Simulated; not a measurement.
BaAu$_{2}$: Boltzmann equation against the high-temperature formula (computed with an electronic-structure code)

Space group P6/mmm (No. 191), 3 atoms in the cell of the first input below: a = 4.885 Å, b = 4.885 Å, c = 4.220 Å, α = 90.00°, β = 90.00°, γ = 120.00°.

The cell was built from a prototype of a structure type listed for this compound, relaxed without spin–orbit coupling to zero pressure (pressure 0.0 GPa with this functional, without spin–orbit coupling). Functional: PBE.

Input:

```yaml
crystal:
  lattice:
    - [4.8847229522, 0.0, 0.0]
    - [-2.4423614761, 4.230294167, 0.0]
    - [0.0, 0.0, 4.2202988229]
  atoms:
    - { symbol: Ba, position: [0.0, 0.0, 0.0] }
    - { symbol: Au, position: [0.3333333333, 0.6666666667, 0.5] }
    - { symbol: Au, position: [0.6666666667, 0.3333333333, 0.5] }
basis:
  ecutwfc: 420
  ecutrho_ratio: 4
kpoints:
  mp_grid: { grid: [8, 8, 8] }
hamiltonian:
  xc: pbe
scf:
  occupations: { method: methfessel_paxton, width: 0.2 }
output: {}
phonons:
  supercell: [2, 2, 2]
  qpath:
    path:
      - [[0.0, 0.0, 0.0], [0.5, 0.0, 0.0], [0.33333333, 0.33333333, 0.0], [0.0, 0.0, 0.0], [0.0, 0.0, 0.5], [0.5, 0.0, 0.5], [0.33333333, 0.33333333, 0.5], [0.0, 0.0, 0.5]]
      - [[0.5, 0.0, 0.5], [0.5, 0.0, 0.0]]
      - [[0.33333333, 0.33333333, 0.5], [0.33333333, 0.33333333, 0.0]]
    npoints: 6
  electrical_resistivity: { mesh: [16, 16, 16], temperatures: [50, 100, 200, 300, 500] }
  superconductivity: { mesh: [16, 16, 16], eliashberg_equations: false }
```

```bash
dft run input.yaml --threads 8 --pin off --max-ram 15360MiB --backend cpu --events-out ev --progress --plain --runs-dir out
```

Time: 5.3 min on 8 threads of Arm Neoverse V1 (shared host), peak memory 8.1 GiB.

λ_tr,xx from the finest mesh down: 0.293, 0.266, 0.289. The next coarser mesh moves the resistivity at 300 K by 6 % along the axis that moves most.

The run gives λ_tr,xx = 0.293 and a Drude plasma energy ħω_p,xx = 4.45 eV.

**Question.** Estimate the resistivity along x at 300 K from the high-temperature formula.

**Answer.** ħ/τ = 2π λ_tr k_B T = 0.0476 eV and ρ = 1/(ε0 ω_p² τ) = 17.87 μΩ cm. The Boltzmann solution gives 16.61 μΩ cm, so the estimate is 8 % high; λ_tr itself still moves by 9 % between the two finest meshes.

```tsv
T (K)	ρ_xx (μΩ cm)	ρ_zz (μΩ cm)	formula, xx	R_H, field along x (10⁻¹¹ m³/C)	R_H, field along z (10⁻¹¹ m³/C)
50	2.22	4.37	2.98	-84.3	-78.9
100	5.26	10.12	5.96	-83	-79.7
200	10.98	21.09	11.91	-82.3	-79.6
300	16.61	32.07	17.87	-82	-79.4
500	27.89	54.53	29.79	-82	-78.9
```

R_H depends on the direction of the field. At 300 K the next coarser mesh moves R_H by under 1 %.

At 50 K the solution is 0.74 times the linear formula, and at 500 K 0.94 times. The formula is meant for temperatures above the phonon energies and for bands that vary little within k_B T.

Caveats: no spin-orbit coupling, which matters for these elements; not converged in the fine mesh; small supercell, couplings not converged in it.
